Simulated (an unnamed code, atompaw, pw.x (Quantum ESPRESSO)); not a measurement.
From atom to crystal: PAW (atompaw) potential for nitrogen (N)

```
Element                 : N (Z = 7)
Generator               : atompaw 4.2.0.5
Type                    : PAW
Functional              : PBEsol
Relativity              : scalar-relativistic
Frozen core             : [He]
Valence charge          : 5
Reference configuration : 2s2 2p3
Partial waves           : 2s (bound); 2s channel at -0.05 Ry; 2p (bound); 2p channel at 1.35 Ry; 3d channel at 0.45 Ry; 3d channel at 2.9 Ry
Local potential         : bessel scheme, radius 1.90 bohr
Core correction         : smooth core density matched at 1.60 bohr
Augmentation charge     : sinc compensation charge, radius 1.60 bohr; PAW radius 1.95 bohr; waves and projectors: bloechl
```

Crystal test: fcc N in pw.x 7.5, no spin, 18³ k-points, Fermi–Dirac smearing 0.01 Ry, cutoffs 45/450 Ry. The reference is all-electron LAPW (unnamed code) with the same functional, mesh and smearing; V0 and B0 come from Birch–Murnaghan fits to the pressures at five volumes. Errors are pseudo minus all-electron; Δ is the rms difference of the E(V) curves that follow from these fits, minima aligned, over ±6 % about the mean V0. Mesh and smearing are coarse, so the numbers serve the comparison and aren't converged zero-temperature values; the lattice is a test structure that the element need not adopt. Spin polarisation is left out.

All-electron: a0 = 3.070 Å (V0 = 7.23 Å³/atom), B0 = 205.4 GPa.

How far does the potential miss the all-electron equation of state?

mean pressure error (GPa): +2.49; a0 (Å): 3.082; a0 error (%): +0.38; B0 error (%): +0.7; Δ (meV/atom): 3.8.

| V (Å³/atom) | P all-electron (GPa) | P pseudo (GPa) |
| --- | --- | --- |
| 6.854 | 12.37 | 15.50 |
| 7.035 | 6.08 | 8.83 |
| 7.215 | 0.53 | 2.98 |
| 7.395 | -4.34 | -2.16 |
| 7.576 | -8.63 | -6.69 |

At the middle volume, how do free energy and pressure move when the wave cutoff is lowered (ecutrho held at 450 Ry)?

```
cutoff (Ry)  shift of F (meV/atom)  shift of P (GPa)
         20                 +382.0            -30.77
         27                  +60.1             -6.41
         36                   +7.0             -0.50
```

Input at the middle volume:

```
&control
  calculation='scf', prefix='x', pseudo_dir='./', outdir='./tmp', tstress=.true., disk_io='none'
/
&system
  ibrav=0, nat=1, ntyp=1, ecutwfc=45, ecutrho=450, nbnd=9,
  occupations='smearing', smearing='fd', degauss=0.01
/
&electrons
  conv_thr=1e-09, mixing_beta=0.4, electron_maxstep=70
/
ATOMIC_SPECIES
N 1.0 N.UPF
CELL_PARAMETERS angstrom
  0.00000000 1.53368245 1.53368245
  1.53368245 0.00000000 1.53368245
  1.53368245 1.53368245 0.00000000
ATOMIC_POSITIONS crystal
N 0.0000 0.0000 0.0000
K_POINTS automatic
18 18 18 0 0 0
```

```bash
pw.x < N.scf.in > N.scf.out
```

Lines of the output:

```
Message from routine setup:
     using ibrav=0 with symmetry is DISCOURAGED, use correct ibrav instead
     lattice parameter (alat)  =       4.0987  a.u.
     unit-cell volume          =      48.6892 (a.u.)^3
     number of electrons       =         5.00
     number of Kohn-Sham states=            9
     kinetic-energy cutoff     =      45.0000  Ry
     charge density cutoff     =     450.0000  Ry
     scf convergence threshold =      1.0E-09
     Exchange-correlation= SLA PW PSX PSC
     number of k points=   195  Fermi-Dirac smearing, width (Ry)=  0.0100
     iteration #  1     ecut=    45.00 Ry     beta= 0.40
     total energy              =     -27.48550052 Ry
     estimated scf accuracy    <       0.00031902 Ry
     iteration #  2     ecut=    45.00 Ry     beta= 0.40
     total energy              =     -27.48559838 Ry
     estimated scf accuracy    <       0.00004750 Ry
     iteration #  3     ecut=    45.00 Ry     beta= 0.40
     total energy              =     -27.48564820 Ry
     estimated scf accuracy    <       0.00001415 Ry
     iteration #  4     ecut=    45.00 Ry     beta= 0.40
     total energy              =     -27.48564979 Ry
     estimated scf accuracy    <          1.2E-09 Ry
     iteration #  5     ecut=    45.00 Ry     beta= 0.40
     the Fermi energy is     8.9742 ev
!    total energy              =     -27.48565022 Ry
     estimated scf accuracy    <          4.5E-10 Ry
     smearing contrib. (-TS)   =      -0.00294609 Ry
     The total energy is F=E-TS. E is the sum of the following terms:
     one-electron contribution =       3.60088788 Ry
     hartree contribution      =       1.70306827 Ry
     xc contribution           =      -4.64772344 Ry
     ewald contribution        =     -19.77433892 Ry
     one-center paw contrib.   =      -8.36459793 Ry
     convergence has been achieved in   5 iterations
          total   stress  (Ry/bohr**3)                   (kbar)     P=       29.84
     Message from routine punch:
     Nothing written, as per user request (disk_io='none')
```

The run at the middle volume (195 k-points, 5 iterations) took about 5.2 s on one core of a shared host (Intel(R) Xeon(R) 6975P-C, 192 threads, 1512 GiB, load 52).
